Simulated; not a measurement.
# CoBi3: which magnetic state is lowest?

All numbers below come from an electronic-structure code, DFT PBE, scalar-relativistic, plane waves, PAW.

```
Bi Co
1.0
     0.00000    3.75525    3.75525
     3.75525    0.00000    3.75525
     3.75525    3.75525    0.00000
Bi Co
3 1
Direct
  0.25000 0.25000 0.25000
  0.75000 0.75000 0.75000
  0.50000 0.50000 0.50000
  0.00000 0.00000 0.00000
```

The plane-wave cutoff is 420 eV, the Γ-centred k-mesh is 10×10×10 and the occupation rule is Gaussian smearing, 0.1 eV. The list of starting moments (μB, in atom order) is 0 0 0 2 and the check for lower electronic states after the SCF is off.

Each order was relaxed in cell and atoms. Site moments are spin moments in atom-centred spheres that scale with the neighbour distance. The states are those that the runs reached from these starts; a lower one can exist. No antiferromagnetic start is among these.

**Question.** Order the starts by the energy of the state that they reach, lowest first.
A. no spin
B. ferromagnetic

**Answer.** B (0.00 meV/atom), A (42.7 meV/atom).

```tsv
start	ends	energy above lowest (meV/atom)	site moments (μB)	gap on mesh (eV)	volume (Å³/atom)
no spin	non-magnetic	42.7	none over 0.05	metal	25.82
ferromagnetic	ferromagnetic	0.00	Co +1.72	metal	26.48
```

Cost: 2 runs of about 2.2 core-minutes in all, on Arm Neoverse V1 (shared hosts).